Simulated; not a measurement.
Elements on the sites of an ideal zinc blende lattice, at a guessed lattice constant:

```yaml
crystal:
  lattice:
    - [2.75973, 2.75973, 5.51947]
    - [-2.75973, -2.75973, 5.51947]
    - [8.27920, -5.51947, 2.75973]
  atoms:
    - { symbol: P, position: [0.57500, 0.87500, 0.60000] }
    - { symbol: P, position: [0.47500, 0.37500, 0.80000] }
    - { symbol: P, position: [0.97500, 0.87500, 0.80000] }
    - { symbol: P, position: [0.37500, 0.87500, 0.00000] }
    - { symbol: P, position: [0.77500, 0.87500, 0.20000] }
    - { symbol: P, position: [0.67500, 0.37500, 0.40000] }
    - { symbol: P, position: [0.17500, 0.87500, 0.40000] }
    - { symbol: P, position: [0.07500, 0.37500, 0.60000] }
    - { symbol: P, position: [0.87500, 0.37500, 0.00000] }
    - { symbol: P, position: [0.27500, 0.37500, 0.20000] }
    - { symbol: Ga, position: [0.00000, 0.00000, 0.00000] }
    - { symbol: Ga, position: [0.30000, 0.50000, 0.40000] }
    - { symbol: Ga, position: [0.80000, 0.00000, 0.40000] }
    - { symbol: Ga, position: [0.70000, 0.50000, 0.60000] }
    - { symbol: Ga, position: [0.50000, 0.50000, 0.00000] }
    - { symbol: In, position: [0.20000, 0.00000, 0.60000] }
    - { symbol: In, position: [0.10000, 0.50000, 0.80000] }
    - { symbol: In, position: [0.60000, 0.00000, 0.80000] }
    - { symbol: In, position: [0.40000, 0.00000, 0.20000] }
    - { symbol: In, position: [0.90000, 0.50000, 0.20000] }
```

Cell and atoms were relaxed without symmetry on coarser meshes and computed once more. Computed with DFT PBE, scalar-relativistic, plane waves, PAW.

Settings: cutoff 420 eV, Γ-centred mesh 5×5×4 on the computed 20-atom cell, Gaussian smearing of 0.02 eV; no spin polarisation.

The relaxation ran on 2×2×2 (shifted) and then 3×3×2 k points with a smearing of 0.1 eV, from sites shaken by 0.02 Å.

Q: What does the relaxation give?

A: A volume of 23.51 Å³/atom and a gap on the mesh of 0.82 eV. It lies 0.32 eV/atom below the elements' standard states (static lattices, no corrections for gases). The atoms leave their sites by 0.10 Å (root mean square) and 0.16 Å at most, and the cell stretches by up to 0.3 % at fixed volume.

```xyz
20
Lattice="2.8610 2.8616 5.7437 -2.8619 -2.8615 5.7440 8.5812 -5.7199 2.8712" Properties=species:S:1:pos:R:3 pbc="T T T"
P     4.2755   -4.1326   10.0425
P     7.1471   -4.2770    7.3239
P     7.2502   -4.3857   13.0081
P     7.1388   -7.1430    9.9324
P     1.4480   -1.4499   10.1691
P     4.3863   -1.5158    7.0862
P     1.4328   -4.2888    7.0474
P     4.1360   -4.2660    4.3043
P     1.4542    1.4243    7.0722
P     1.4231   -1.4101    4.4346
Ga    0.0473   -0.0434   11.4900
Ga    2.8437   -2.8446    5.7353
Ga    2.8660   -2.8526   11.4793
Ga    5.7054   -2.8375    8.6132
Ga    8.5791   -5.7103    8.6216
In    2.8563   -5.7135    8.6149
In    5.7181   -5.7062    5.7445
In    8.5639   -2.8418    5.7442
In   -0.0013   -2.8577    8.6140
In    2.9087   -0.0393    8.6120
```

An odd mesh misses points on the zone edge, so a gap read on it can be too wide.

Cost: 2 runs of about 13 core-minutes in all (earlier runs that led there not counted), on Arm Neoverse V1 (shared hosts).